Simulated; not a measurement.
Method: DFT PBE, scalar-relativistic, plane waves, PAW. Settings: cutoff 420 eV, Γ-centred meshes spaced at most about 0.3 Å⁻¹, and about 0.25 Å⁻¹ or finer for metals (2π included), Gaussian smearing. No spin polarisation.

These are static total energies at zero pressure.

Question: Which of these relaxed structures of As2S is the lowest in energy?
A.

```cif
data_structure
_symmetry_space_group_name_H-M 'Fm-3m'
_symmetry_Int_Tables_number 225
_cell_length_a 6.3058
_cell_length_b 6.3058
_cell_length_c 6.3058
_cell_angle_alpha 90.000
_cell_angle_beta 90.000
_cell_angle_gamma 90.000
_cell_volume 250.74
loop_
_atom_site_label
_atom_site_type_symbol
_atom_site_symmetry_multiplicity
_atom_site_Wyckoff_symbol
_atom_site_fract_x
_atom_site_fract_y
_atom_site_fract_z
_atom_site_occupancy
As1 As 8 c 0.25000 0.75000 0.75000 1
S1 S 4 a 0.00000 0.00000 0.00000 1
```

B.

```cif
data_structure
_symmetry_space_group_name_H-M 'P-3m1'
_symmetry_Int_Tables_number 164
_cell_length_a 3.7870
_cell_length_b 3.7870
_cell_length_c 4.7285
_cell_angle_alpha 90.000
_cell_angle_beta 90.000
_cell_angle_gamma 120.000
_cell_volume 58.73
loop_
_atom_site_label
_atom_site_type_symbol
_atom_site_symmetry_multiplicity
_atom_site_Wyckoff_symbol
_atom_site_fract_x
_atom_site_fract_y
_atom_site_fract_z
_atom_site_occupancy
As1 As 2 d 0.33333 0.66667 0.34946 1
S1 S 1 a 0.00000 0.00000 0.00000 1
```

C.

```cif
data_structure
_symmetry_space_group_name_H-M 'P4/mmm'
_symmetry_Int_Tables_number 123
_cell_length_a 3.8726
_cell_length_b 3.8726
_cell_length_c 4.2199
_cell_angle_alpha 90.000
_cell_angle_beta 90.000
_cell_angle_gamma 90.000
_cell_volume 63.29
loop_
_atom_site_label
_atom_site_type_symbol
_atom_site_symmetry_multiplicity
_atom_site_Wyckoff_symbol
_atom_site_fract_x
_atom_site_fract_y
_atom_site_fract_z
_atom_site_occupancy
As1 As 2 e 0.00000 0.50000 0.50000 1
S1 S 1 a 0.00000 0.00000 0.00000 1
```

D.

```cif
data_structure
_symmetry_space_group_name_H-M 'I4/mmm'
_symmetry_Int_Tables_number 139
_cell_length_a 3.8009
_cell_length_b 3.8009
_cell_length_c 8.7890
_cell_angle_alpha 90.000
_cell_angle_beta 90.000
_cell_angle_gamma 90.000
_cell_volume 126.97
loop_
_atom_site_label
_atom_site_type_symbol
_atom_site_symmetry_multiplicity
_atom_site_Wyckoff_symbol
_atom_site_fract_x
_atom_site_fract_y
_atom_site_fract_z
_atom_site_occupancy
As1 As 4 d 0.00000 0.50000 0.25000 1
S1 S 2 a 0.00000 0.00000 0.00000 1
```

Answer: B. The next of these, C, lies 269 meV/atom higher. Forms: B anti-cadmium iodide type, P-3m1; C P4/mmm; D I4/mmm; A anti-fluorite type, Fm-3m. Counting S atoms around As (those within 1.25 times the shortest such distance or 1.15 times the sum of covalent radii; the shortest distance is added where it exceeds 1.18 times the sum of covalent radii): B has As 3 from 2.7 Å; C has As 4 from 2.9 Å; D has As 4 from 2.9 Å; A has As 4 from 2.7 Å. B holds As–As nets (shortest 2.61 Å) (bonds between like non-metal atoms; other contacts aren't counted). All come from invented guesses. Shaken at random and relaxed again, C falls into a cell with space group P2_1 (No. 4), 0.36 eV/atom lower and the lowest form computed, so it is a saddle point or a shallow minimum. Even the lowest of the cells shown lies +0.17 eV/atom against the elements.

Cells without such a test can be saddle points. Some types were kept out of the candidates beforehand, so the set may lack a known form.
